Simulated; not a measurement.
The calculation used DFT PBE, scalar-relativistic, plane waves, PAW. All cells share a 420 eV cutoff and Γ-centred k meshes spaced at most about 0.3 Å⁻¹ (about 0.25 or finer for metals, 2π included). No spin polarisation.

These are static total energies at zero pressure.

Compare these two cells of SiB5, each relaxed at this level.

1.

```xyz
6
Lattice="4.3735 0.0000 0.0000 -2.1868 3.7876 0.0000 0.0000 0.0000 2.8215" Properties=species:S:1:pos:R:3 pbc="T T T"
Si    0.0000    0.0000    0.0000
B     0.0000    2.5251    0.0000
B     2.1868    1.2625    0.0000
B     2.1868    0.0000    1.4107
B     1.0934    1.8938    1.4107
B    -1.0934    1.8938    1.4107
```

2.

```xyz
6
Lattice="3.4438 0.0000 0.0000 -1.7219 2.9824 0.0000 0.0000 0.0000 4.6639" Properties=species:S:1:pos:R:3 pbc="T T T"
Si    0.0000    0.0000    2.3319
B     0.0000    1.9883    2.3319
B    -1.1788    2.0417    0.0000
B     2.3576    0.0000    0.0000
B     0.5431    0.9407    0.0000
B     1.7219    0.9941    2.3319
```

Task: Which would you expect to be lower, and how large is the difference?

Result: Cell 1 is lower, by 186 meV/atom. Cell 1 has the CaCu5 type, space group P6/mmm (No. 191), 7.8 Å³/atom and no gap on its mesh; cell 2 has space group P-62m (No. 189), 8.0 Å³/atom and no gap. Counting B atoms around Si (those within 1.25 times the shortest such distance or 1.15 times the sum of covalent radii; the shortest distance is added where it is long for a bond), cell 1 has Si 18 from 2.5 Å and cell 2 has Si 6. Cell 1 holds B–B bonds in all directions (shortest 1.89 Å); cell 2 holds B–B nets (shortest 1.88 Å). Even the lower one lies +1.21 eV/atom against the reference forms of the elements (uncorrected), so neither is stable at this level. Both come from invented guesses. The lowest form computed isn't among them: it has space group P-6m2 (No. 187), 7.8 Å³/atom and lies 0.76 eV/atom below the best shown.

No dispersion correction is applied, so the spacing and binding between layers, chains or molecules are poorly described (P-62m), and this can change margins and order among such cells. Cells relaxed within their symmetry can be saddle points. Some structure types and database cells were kept out of the candidates from the start, so a known form may be missing.
